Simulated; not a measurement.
# CdO: levels at named points

An exercise on one series of results from a longer session: the logs are not shown, and one member is left open.

Program: an electronic-structure code. Level of theory: DFT PBEsol, scalar-relativistic, plane waves, PAW. These are calculated values, not measurements.

That is the level of the relaxation; later steps name their own.

1 further run of the same task is left out (set aside as unsound or not needed).

### The system as given

The structure is hexagonal, space group P6_3mc (No. 186). Conventional cell: a = 3.623 Å, b = 3.623 Å, c = 5.660 Å, α = 90.00°, β = 90.00°, γ = 120.00°. Around Cd (site symmetry 3m) lie 4 O at 2.18 to 2.21 Å. Around O (site symmetry 3m) lie 4 Cd at 2.18 to 2.21 Å.

As a file:

```cif
data_structure
_symmetry_space_group_name_H-M 'P 1'
_symmetry_Int_Tables_number 1
_cell_length_a 3.6232
_cell_length_b 3.6232
_cell_length_c 5.6602
_cell_angle_alpha 90.000
_cell_angle_beta 90.000
_cell_angle_gamma 120.000
_cell_volume 64.35
loop_
_atom_site_label
_atom_site_type_symbol
_atom_site_fract_x
_atom_site_fract_y
_atom_site_fract_z
_atom_site_occupancy
Cd1 Cd 0.33333 0.66667 0.49459 1
Cd2 Cd 0.66667 0.33333 0.99459 1
O1 O 0.66667 0.33333 0.38442 1
O2 O 0.33333 0.66667 0.88442 1
```

It is the result of an earlier relaxation at this level (volume 16.09 Å³/atom; gap on the mesh: none (metal)).

Set-up of the first run:

Contents of input.yaml:

```yaml
crystal:
  lattice:
    - [3.6232141417, -2.9e-09, 0.0]
    - [-1.8116070684, 3.1377954915, 0.0]
    - [0.0, 0.0, 5.6602348084]
  atoms:
    - { symbol: Cd, position: [0.3333333333, 0.6666666667, 0.4945916676] }
    - { symbol: Cd, position: [0.6666666667, 0.3333333333, -0.0054083324] }
    - { symbol: O, position: [0.6666666667, 0.3333333333, 0.3844183324] }
    - { symbol: O, position: [0.3333333333, 0.6666666667, 0.8844183324] }
basis:
  ecutwfc: 250
kpoints:
  mp_grid: { grid: [6, 6, 2] }
  band_path:
    path:
      - [0.0, 0.0, 0.0]
      - [0.5, 0.0, 0.0]
      - [0.3333333333, 0.3333333333, 0.0]
      - [0.0, 0.0, 0.5]
      - [0.5, 0.0, 0.5]
      - [0.3333333333, 0.3333333333, 0.5]
    npoints: 1
hamiltonian:
  xc: pbesol
scf:
  occupations: { method: gaussian, width: 0.1 }
  n_extra_bands: 5
output:
  forces: true
  stress: true
  eigenvalues: true
```

The run is started by

```console
> dft run input.yaml --threads 2 --pin off --max-ram 5120MiB --backend cpu --events-out ev --progress --plain --runs-dir out
```

Steps of the session up to this table: Levels with PBEsol, 250 eV and coarse mesh; Levels with LDA; Levels with PBE0; Levels with Hartree-Fock.

One table of the session follows, with a row left open; its other results are not shown here.

| level | gap (eV) | least direct gap (eV) |
| --- | --- | --- |
| PBEsol, 250 eV and coarse mesh | 0.00 | 0.00 |
| LDA | 0.00 | 0.00 |
| PBE0 | 1.75 | 1.75 |
| Hartree-Fock | ? | ? |

Q: Estimate the row for Hartree-Fock from the others.

As computed: gap (eV): 8.90; least direct gap (eV): 8.90. In the column «gap (eV)» it is the highest.

Gaps are by band count over the mesh and the named points; a gap of 0 means that the bands overlap or touch.

To keep in mind: Spin polarisation is off in the runs that give these values; a magnetic solution could lie lower. Warnings in the runs' records: cutoff below recommended.

Timing: 5 timed runs behind this (inputs of 4 atoms) took 1.4 to 97 s of wall time each (median 76 s), on 2 threads of Arm Neoverse V1. For example: PBEsol cell relaxation, 95 s. The hosts were shared, so the times are rough. The program was a development build.
